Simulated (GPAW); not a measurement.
# CuO (Pm-3m) in GPAW: a series of runs, part 2 of 3

GPAW 26.7.0. Earlier steps stand in the parts before.

### 3 Band structure, optB88-vdW

File run.py:

```python
from ase.dft.bandgap import bandgap
from ase.io import write
from ase.spacegroup import crystal
from gpaw import GPAW, PW

# Cu 1a
# O 1b
atoms = crystal(['Cu', 'O'],
                basis=[[0.0, 0.0, 0.0],
                       [0.5, 0.5, 0.5]],
                spacegroup=221, setting=1,  # Pm-3m
                cellpar=[2.55255061, 2.55255061, 2.55255061, 90.0, 90.0, 90.0],
                primitive_cell=True)

calc = GPAW(mode=PW(800),
            xc={'name': 'optB88-vdW', 'backend': 'libvdwxc'},
            kpts={'size': (8, 8, 8), 'gamma': True},
            occupations={'name': 'fermi-dirac', 'width': 0.05},
            nbands=19,
            convergence={'density': 1e-05, 'energy': 1e-05},
            maxiter=150,
            legacy_gpaw=True,
            txt='gpaw.txt')
atoms.calc = calc
energy = atoms.get_potential_energy()
forces = atoms.get_forces()
calc.write('gs.gpw')
write('result.traj', atoms)
print(f'Energy: {energy:.6f} eV')
print('Forces (eV/A):')
print(forces.round(4))
print('Fermi level:', round(calc.get_fermi_level(), 4), 'eV')
print(f'Gap: {bandgap(calc)[0]:.4f} eV, direct: {bandgap(calc, direct=True)[0]:.4f} eV')

path = atoms.cell.bandpath('GXMGRX,MR', npoints=60, eps=1e-4)
bs_calc = calc.fixed_density(kpts=path, symmetry='off', nbands=27,
                             convergence={'bands': 'CBM+6.0', 'eigenstates': 1e-6}, txt='bands.txt')
bs = bs_calc.band_structure()
bs.write('bs.json')
print(f'Gap on the path: {bandgap(bs_calc)[0]:.4f} eV')
```

Potentials or basis: GPAW PAW data sets (gpaw-data 1.2.1), pw.

The run is started by

```bash
OMP_NUM_THREADS=1 python run.py
```

gpaw.txt:

```text
___ ___ ___ _ _ _
 |   |   |_  | | | |
 | | | | | . | | | |
 |__ |  _|___|_____|  26.7.0
 |___|_|

Input parameters:
  convergence: {density: 1e-05,
                energy: 1e-05}
  kpts: {gamma: True,
         size: (8, 8, 8)}
  maxiter: 150
  mode: {ecut: 800.0,
         name: pw}
  nbands: 19
  occupations: {name: fermi-dirac,
                width: 0.05}
  xc: {backend: libvdwxc,
       name: optB88-vdW}

System changes: positions, numbers, cell, pbc, initial_charges, initial_magmoms

Initialize ...

species:
  Cu:
    name:    Copper
    Z:       29.0
    valence: 11
    core:    18
    charge:  0.0  # [|e|]
    compensation charges:
      type: gauss
      rc: 0.33  # [Å]
      lmax: 2
    cutoffs:
      filter: 2.06  # [Å]
      core: 2.43  # [Å]
    projectors
    | kind |    occ | energy [eV] | rcut [Å] |
    |------|--------|-------------|----------|
    |   4s |  1.000 |      -4.609 |    1.164 |
    |   4p |  0.000 |      -0.698 |    1.164 |
    |   3d | 10.000 |      -5.039 |    1.058 |
    |    s |        |      22.603 |    1.164 |
    |    p |        |      26.513 |    1.164 |
    |    d |        |      22.172 |    1.058 |

    Using partial waves for Cu as LCAO basis

  O:
    name:    Oxygen
    Z:       8.0
    valence: 6
    core:    2
    charge:  0.0  # [|e|]
    compensation charges:
      type: gauss
      rc: 0.21  # [Å]
      lmax: 2
    cutoffs:
      filter: 1.17  # [Å]
      core: 0.83  # [Å]
[... 97 lines left out ...]
  old densities: 10
  Width of damping distribution: 1.1
  Damping of long wavelength oscillations: 20

Hamiltonian:
  XC and Coulomb potentials evaluated on a 36*36*36 grid
  Using the optB88 Exchange-Correlation functional
  External potential:
    NoExternalPotential

XC parameters: optB88 with libvdwxc
  Mode: serial
  Semilocal: GGA_X_OPTB88_VDW+LDA_C_PW with 2 nearest neighbor stencil
  Corresponding non-local functional: vdW-DF
  Local blocksize: 36 x 36 x 36
  PAW datasets: PBE

Number of atoms: 2
Number of atomic orbitals: 13
Number of bands in calculation: 19
Number of valence electrons: 17
Bands to converge: occupied

... initialized

Initializing position-dependent things.

Density initialized from atomic densities
Creating initial wave functions:
  13 bands from LCAO basis set
  6 bands from random numbers

   .-----.
  /|     |
 * |     |
 | .-O---.
 |/     /
 Cu----*

Atomic positions and initial magnetic moments

Positions:
   0 Cu     0.000000    0.000000    0.000000    ( 0.0000,  0.0000,  0.0000)
   1 O      1.276275    1.276275    1.276275    ( 0.0000,  0.0000,  0.0000)

Unit cell:
           periodic     x           y           z      points  spacing
  1. axis:    yes    2.552551    0.000000    0.000000    18     0.1418
  2. axis:    yes    0.000000    2.552551    0.000000    18     0.1418
  3. axis:    yes    0.000000    0.000000    2.552551    18     0.1418

  Lengths:   2.552551   2.552551   2.552551
  Angles:   90.000000  90.000000  90.000000

Effective grid spacing dv^(1/3) = 0.1418

iter:   1   -35.597936
iter:   2   -34.346121   -2.18  -1.11
iter:   3   -32.737788   -1.73  -1.17
iter:   4   -32.721202   -3.12  -1.64
iter:   5   -32.686462   -3.22  -1.77
iter:   6   -32.680431   -3.88  -2.34
iter:   7   -32.679208   -4.48  -2.70
iter:   8   -32.679144   -5.41  -3.13
iter:   9   -32.679107c  -6.55  -3.59
iter:  10   -32.679102c  -7.79c -4.18
iter:  11   -32.679098c  -8.23c -4.49
iter:  12   -32.679098c -10.71c -5.64c

Converged after 12 iterations.

Dipole moment: (-0.000000, -0.000000, -0.000000) |e|*Ang

Energy contributions relative to reference atoms: (reference = -47062.304142)

Kinetic:        +17.587651
Potential:      -16.515453
External:        +0.000000
XC:             -33.955486
Entropy (-ST):   -0.021009
Local:           +0.214694
SIC:             +0.000000
--------------------------
Free energy:    -32.689602
Extrapolated:   -32.679098

Non-local optB88 correlation energy: 0.983486
Semilocal GGA_X_OPTB88_VDW+LDA_C_PW energy: -128.184250
(Not including atomic contributions)
Showing only first 2 kpts
 Kpt  Band  Eigenvalues  Occupancy
  0     6      6.66984    2.00000
  0     7      6.66984    2.00000
  0     8      6.66984    2.00000
  0     9      9.97491    0.00000

  1     6      6.68010    2.00000
  1     7      7.34710    2.00000
  1     8      7.34710    2.00000
  1     9     10.98142    0.00000

Fermi level: 8.45909

No gap
No difference between direct/indirect transitions

Forces in eV/Ang:
  0 Cu   -0.00000   -0.00000   -0.00000
  1 O     0.00000   -0.00000    0.00000

Writing to gs.gpw (mode='')
```

stdout:

```text
Energy: -32.679098 eV
Forces (eV/A):
[[-0. -0. -0.]
 [ 0. -0.  0.]]
Fermi level: 8.4591 eV
Gap: 0.0000 eV, direct: 0.0000 eV
Gap on the path: 0.0000 eV
```

bands.txt:

```text
___ ___ ___ _ _ _
 |   |   |_  | | | |
 | | | | | . | | | |
 |__ |  _|___|_____|  26.7.0
 |___|_|

Input parameters:
  convergence: {bands: CBM+6.0,
                eigenstates: 1e-06}
  gpts: [18 18 18]
  kpts: {cell: Cell([2.55255061, 2.55255061, 2.55255061]),
         kpts: [[0.         0.         0.        ]
 [0.         0.07142857 0.        ]
 [0.         0.14285714 0.        ]
 ...
[... 202 lines left out ...]

Non-local optB88 correlation energy: 0.983486
Semilocal GGA_X_OPTB88_VDW+LDA_C_PW energy: -128.184248
(Not including atomic contributions)
Showing only first 2 kpts
 Kpt  Band  Eigenvalues  Occupancy
  0     6      6.66984    2.00000
  0     7      6.66984    2.00000
  0     8      6.66984    2.00000
  0     9      9.97491    0.00000

  1     6      6.67322    2.00000
  1     7      7.00823    2.00000
  1     8      7.00823    2.00000
  1     9     10.36834    0.00000

Fermi level: 8.45909

No gap
No difference between direct/indirect transitions
```

What came out:

- Free energy: -32.6896 eV
- Band gap along the path: none (metal or under the smearing width)

Levels at the corners of the path, in eV from the Fermi level:
| point | band 6 | band 7 | band 8 | band 9 | band 10 |
| --- | --- | --- | --- | --- | --- |
| Γ | -2.07 | -1.79 | -1.79 | -1.79 | 1.52 |
| X | -1.72 | -1.26 | 0.44 | 0.44 | 7.27 |
| M | -2.30 | -2.27 | -1.30 | -1.03 | 5.71 |
| Γ | -2.07 | -1.79 | -1.79 | -1.79 | 1.52 |
| R | -1.26 | 0.35 | 0.35 | 0.35 | 7.36 |
| X | -1.72 | -1.26 | 0.44 | 0.44 | 7.27 |
| M | -2.30 | -2.27 | -1.30 | -1.03 | 5.71 |
| R | -1.26 | 0.35 | 0.35 | 0.35 | 7.36 |

Caveat: the PAW data sets were made with another functional, which shifts forces and pressure a little; an odd number of electrons without spin polarisation forces a metal; a magnetic or distorted state may lie lower; the run has no spin polarisation; semilocal functionals often make such compounds metallic where correlation or magnetic order opens a gap, which also shifts bond lengths.

### 4 Band structure, PBE

File run.py:

```python
from ase.dft.bandgap import bandgap
from ase.io import read, write
from ase.units import GPa
from gpaw import GPAW, PW, setup_paths

setup_paths.insert(0, '.')

atoms = read('CuO.cif')

calc = GPAW(mode=PW(800),
            xc='PBE',
            kpts={'size': (8, 8, 8), 'gamma': True},
            occupations={'name': 'fermi-dirac', 'width': 0.05},
            nbands=19,
            convergence={'density': 1e-05, 'energy': 1e-05},
            maxiter=150,
            txt='gpaw.txt')
atoms.calc = calc
energy = atoms.get_potential_energy()
forces = atoms.get_forces()
stress = atoms.get_stress()
calc.write('gs.gpw')
write('result.traj', atoms)
print(f'Energy: {energy:.6f} eV')
print('Forces (eV/A):')
print(forces.round(4))
print('Stress (GPa):', (stress / GPa).round(3))
print('Fermi level:', round(calc.get_fermi_level(), 4), 'eV')
print(f'Gap: {bandgap(calc)[0]:.4f} eV, direct: {bandgap(calc, direct=True)[0]:.4f} eV')

path = atoms.cell.bandpath('GXMGRX,MR', npoints=100, eps=1e-4)
bs_calc = calc.fixed_density(kpts=path, symmetry='off', nbands=27,
                             convergence={'bands': 'CBM+6.0', 'eigenstates': 1e-6}, txt='bands.txt')
bs = bs_calc.band_structure()
bs.write('bs.json')
print(f'Gap on the path: {bandgap(bs_calc)[0]:.4f} eV')
```

File CuO.cif:

```cif
data_CuO
_cell_length_a 2.55255061
_cell_length_b 2.55255061
_cell_length_c 2.55255061
_cell_angle_alpha 90.00000000
_cell_angle_beta 90.00000000
_cell_angle_gamma 90.00000000
_space_group_name_H-M_alt 'Pm-3m'
_space_group_name_Hall '-P 4 2 3'
_space_group_IT_number 221
loop_
_space_group_symop_operation_xyz
'x,y,z'
'-x,-y,-z'
'-y,x,z'
'y,-x,-z'
'-x,-y,z'
'x,y,-z'
'y,-x,z'
'-y,x,-z'
'x,-y,-z'
'-x,y,z'
'-y,-x,-z'
'y,x,z'
'-x,y,-z'
'x,-y,z'
'y,x,-z'
'-y,-x,z'
'z,x,y'
'-z,-x,-y'
'z,-y,x'
'-z,y,-x'
'z,-x,-y'
'-z,x,y'
'z,y,-x'
'-z,-y,x'
'-z,x,-y'
'z,-x,y'
'-z,-y,-x'
'z,y,x'
'-z,-x,y'
'z,x,-y'
'-z,y,x'
'z,-y,-x'
'y,z,x'
'-y,-z,-x'
'x,z,-y'
'-x,-z,y'
'-y,z,-x'
'y,-z,x'
'-x,z,y'
'x,-z,-y'
'-y,-z,x'
'y,z,-x'
'-x,-z,-y'
'x,z,y'
'y,-z,-x'
'-y,z,x'
'x,-z,y'
'-x,z,-y'
loop_
_atom_site_label
_atom_site_type_symbol
_atom_site_symmetry_multiplicity
_atom_site_Wyckoff_symbol
_atom_site_fract_x
_atom_site_fract_y
_atom_site_fract_z
_atom_site_occupancy
Cu1 Cu 1 a 0.0000000000 0.0000000000 0.0000000000 1
O1 O 1 b 0.5000000000 0.5000000000 0.5000000000 1
```

Potentials or basis: PAW data sets generated in the run's folder for this functional, pw.

The run is started by

```bash
gpaw-setup -f PBE Cu O
OMP_NUM_THREADS=1 python run.py
```

gpaw.txt:

```text
__  _  _
 | _ |_)|_||  |
 |__||  | ||/\| - 26.7.0

Input parameters:
  mode=PW(ecut=800.0),
  convergence={'density': 1e-05, 'energy': 1e-05},
  kpts=MonkhorstPack(size=(8, 8, 8), gamma=True),
  maxiter=150,
  nbands=19,
  occupations=Occupations(name='fermi-dirac', width=0.05),
  xc=XC(name='PBE')

Diagonalizing LCAO Hamiltonian
Converting LCAO to pw mode
   .-----.
  /|     |
 * |     |
 | .-O---.
 |/     /
 Cu----*

Atoms  # Å, Bohr magnetons
|   | symbol |        x |        y |        z |    initial magnetic moments |
|---|--------|----------|----------|----------|-----------------------------|
| 0 |     Cu | 0.000000 | 0.000000 | 0.000000 | ( 0.0000,  0.0000,  0.0000) |
| 1 |      O | 1.276275 | 1.276275 | 1.276275 | ( 0.0000,  0.0000,  0.0000) |

Unit cell  # Å
| periodic |        x |        y |        z |  lengths |    angles |
|----------|----------|----------|----------|----------|-----------|
|      yes | 2.552551 | 0.000000 | 0.000000 | 2.552551 | 90.000000 |
|      yes | 0.000000 | 2.552551 | 0.000000 | 2.552551 | 90.000000 |
|      yes | 0.000000 | 0.000000 | 2.552551 | 2.552551 | 90.000000 |

[... 201 lines left out ...]

Energy contributions:
  Kinetic:           8.116705
  Coulomb:          -8.293692
  Zero:              0.284005
  External:          0.000000
  Xc:               -8.749920
  Entropy:          -0.020505
  Spinorbit:         0.000000
  ----------------------------
  Free energy:      -8.663407
  Extrapolated:     -8.653155

dipole moment: (-5.474876, -5.474876, -5.474876)  # |e|*Ang

Fermi level: 8.708
Eigenvalues  # (at kpt = [0.000, 0.000, 0.000])
| band index |      eig [eV] | occ [0-2] |
|------------|---------------|-----------|
|          0 |       -11.437 |     2.000 |
|          1 |         5.016 |     2.000 |
|          2 |         5.016 |     2.000 |
|          3 |         6.573 |     2.000 |
|          4 |         6.573 |     2.000 |
|          5 |         6.573 |     2.000 |
[... 9 lines left out ...]
|         15 |        43.262 |     0.000 |
|         16 |        43.643 |     0.000 |
|        ... |               |           |
|         18 |        43.647 |     0.000 |

No gap
No difference between direct/indirect transitions

Forces  # eV/Ang
|        x |       y |       z |
|----------|---------|---------|
| -0.00000 | 0.00000 | 0.00000 |  # Cu   0
|  0.00000 | 0.00000 | 0.00000 |  # O    1

Stress tensor  # eV/Ang^3
|         x |         y |         z |
|-----------|-----------|-----------|
| -0.138882 |  0.000000 |  0.000000 |
|  0.000000 | -0.138882 |  0.000000 |
|  0.000000 |  0.000000 | -0.138882 |

# Writing to gs.gpw (mode='')
```

stdout:

```text
Energy: -8.653155 eV
Forces (eV/A):
[[-0.  0.  0.]
 [ 0.  0.  0.]]
Stress (GPa): [-22.251 -22.251 -22.251   0.      0.      0.   ]
Fermi level: 8.708 eV
Gap: 0.0000 eV, direct: 0.0000 eV
Gap on the path: 0.0000 eV
```

Results:

```yaml
Free_energy: -8.6634 eV
Pressure: 22.3 GPa
Band_gap_along_the_path: none (metal or under the smearing width)
```

Levels at the corners of the path, in eV from the Fermi level:
| point | band 6 | band 7 | band 8 | band 9 | band 10 |
| --- | --- | --- | --- | --- | --- |
| Γ | -2.13 | -1.76 | -1.76 | -1.76 | 1.25 |
| X | -1.69 | -1.23 | 0.44 | 0.44 | 6.94 |
| M | -2.29 | -2.27 | -1.25 | -1.07 | 5.57 |
| Γ | -2.13 | -1.76 | -1.76 | -1.76 | 1.25 |
| R | -1.22 | 0.36 | 0.36 | 0.36 | 7.08 |
| X | -1.69 | -1.23 | 0.44 | 0.44 | 6.94 |
| M | -2.29 | -2.27 | -1.25 | -1.07 | 5.57 |
| R | -1.22 | 0.36 | 0.36 | 0.36 | 7.08 |

Caveat: with this Cu data set, volumes or pressures lay over 1.5 % or 2 GPa off other programs in two to four cells of ten; so large a pressure means that the cell lies far from this level's equilibrium, or that cutoff or potentials fall short; an odd number of electrons without spin polarisation forces a metal; a magnetic or distorted state may lie lower; the run has no spin polarisation; semilocal functionals often make such compounds metallic where correlation or magnetic order opens a gap, which also shifts bond lengths.

(Part 2 of 3 ends here.)
